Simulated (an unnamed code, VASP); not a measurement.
# BaS: VASP beside the unnamed code

File INCAR:

```
SYSTEM = BaS
PREC = Accurate
ENCUT = 600
EDIFF = 1E-6
ISMEAR = 0
SIGMA = 0.1
LREAL = .False.
LASPH = .True.
NELM = 100
ALGO = Normal
ISIF = 3
LWAVE = .False.
LCHARG = .False.
GGA = PE
IBRION = 2
NSW = 90
EDIFFG = -0.04
```

The input KPOINTS:

```
regular mesh
0
Gamma
  4 4 4
  0 0 0
```

File POSCAR:

```
BaS
1.0
    0.0000000000      3.2868155677      3.2868155677
    3.2868155677      0.0000000000      3.2868155677
    3.2868155677      3.2868155677      0.0000000000
Ba S
1 1
Direct
    0.0000000000      0.0000000000      0.0000000000
    0.7500000000      0.7500000000      0.7500000000
```

Input for the unnamed code:

```yaml
crystal:
  lattice:
    - [0.0, 3.2868155677, 3.2868155677]
    - [3.2868155677, 0.0, 3.2868155677]
    - [3.2868155677, 3.2868155677, 0.0]
  atoms:
    - { symbol: Ba, position: [0.0, 0.0, 0.0] }
    - { symbol: S, position: [0.75, 0.75, 0.75] }
basis:
  ecutwfc: 420
kpoints:
  mp_grid: { grid: [4, 4, 4] }
hamiltonian:
  xc: pbe
scf:
  occupations: { method: gaussian, width: 0.1 }
  lower_state_search: "off"
output:
  forces: true
  stress: true
  eigenvalues: true
relax:
  adjacent_minimum: "off"
  f_tol: 0.04
  max_steps: 70
  cell: { stress_tol: 0.4 }
```

Alike in both runs: task relaxation of cell and atoms; functional PBE; k mesh 4 × 4 × 4; occupations gaussian, width 0.1 eV; no spin polarisation.

```csv
,VASP,unnamed code
version,VASP 6.6.1,unnamed code
potentials or method,"VASP PAW PBE potentials, release 64 (Ba_sv, S)","scalar-relativistic, plane waves, PAW"
plane-wave cutoff (eV),600,420
valence electrons in the cell,16,16
```

```tsv
	VASP	unnamed code	unnamed code less VASP
gap on the k mesh at the Fermi level, each at its own relaxed structure (eV)	2.75	2.75	+0.003
relaxed volume (Å³/atom)	44.07	43.52	-0.546
relaxed cell length with the largest relative difference (Å)	4.995	4.975	-0.0207
energy change over the relaxation (meV/atom)	-210	-178	+32.5
```

Caveats: the volume moved by over 15 % (VASP); spin-orbit coupling is left out, which moves the levels of the heavy elements. A k mesh can miss the band edges. As with any semilocal functional, this PBE gap is likely too small.

How long it took:

|  | VASP | unnamed code |
| --- | --- | --- |
| wall time | not given | 5 s |
| run on | 1 core | 1 thread |
| processor | AMD EPYC 7R13 (Zen 3) | Arm Neoverse V2 |
| launch command | `mpirun -np 1 vasp_std > vasp.out` | `dft run input.yaml --threads 1 --pin off --max-ram 2560MiB --backend cpu --events-out ev --progress --plain --runs-dir out` |

Each run was timed once on a shared host, so it is rough. The unnamed code's time covers its whole relaxation, of 5 steps. The unnamed code was a development build.
